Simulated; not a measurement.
## NiTe, a known structure type with other elements, at an estimated volume

```yaml
crystal:
  lattice:
    - [3.91047, 0.00000, 0.00000]
    - [-1.95523, 3.38656, 0.00000]
    - [0.00000, 0.00000, 6.10096]
  atoms:
    - { symbol: Ni, position: [0.00000, 0.00000, 0.00000] }
    - { symbol: Ni, position: [0.00000, 0.00000, 0.50000] }
    - { symbol: Te, position: [0.33333, 0.66667, 0.25000] }
    - { symbol: Te, position: [0.66667, 0.33333, 0.75000] }
```

Method: PBE, spin-orbit coupling; PAW, plane waves to 420 eV, 10×10×6 Γ-centred mesh, fermi-dirac occupations (width 0.1 eV), atoms fixed.

The state carries no moments; the state need not be the lowest.

(1) Are the atoms at rest?

(2) Give the Bader charges.

(3) Metal or insulator?

(4) Is the cell too large or too small?

(5) What is the formation energy?

Origin: a known structure type with other elements, at an estimated volume, so it need not be a known compound. Caveats: the SCF threshold is loose for a stress.

Results:

(1) The forces vanish by the symmetry of the sites.

(2) Bader charges in e: Ni +0.12, Te -0.12. In the mean Ni gives up most and Te takes most.

(3) It is a metal, with about 3.3 states/eV a cell as the mean within 0.25 eV of the Fermi level, mostly Ni d (54 %) and Te p (37 %).

(4) The pressure is -5.1 GPa (compression positive), so with the atoms held at these fractions the cell would first shrink. The principal stresses -10.7, -2.3, -2.3 GPa differ, so its shape would change too.

(5) -0.06 eV an atom against the elements' usual phases (free molecules for gases, crystals otherwise, with no correction for O₂ or N₂), so it is bound against them; other compounds may still compete. Relaxing would lower it.

The run behind this (4 atoms in its input) took 3.8 min of wall time on 2 threads (processor not recorded). The program was a development build.
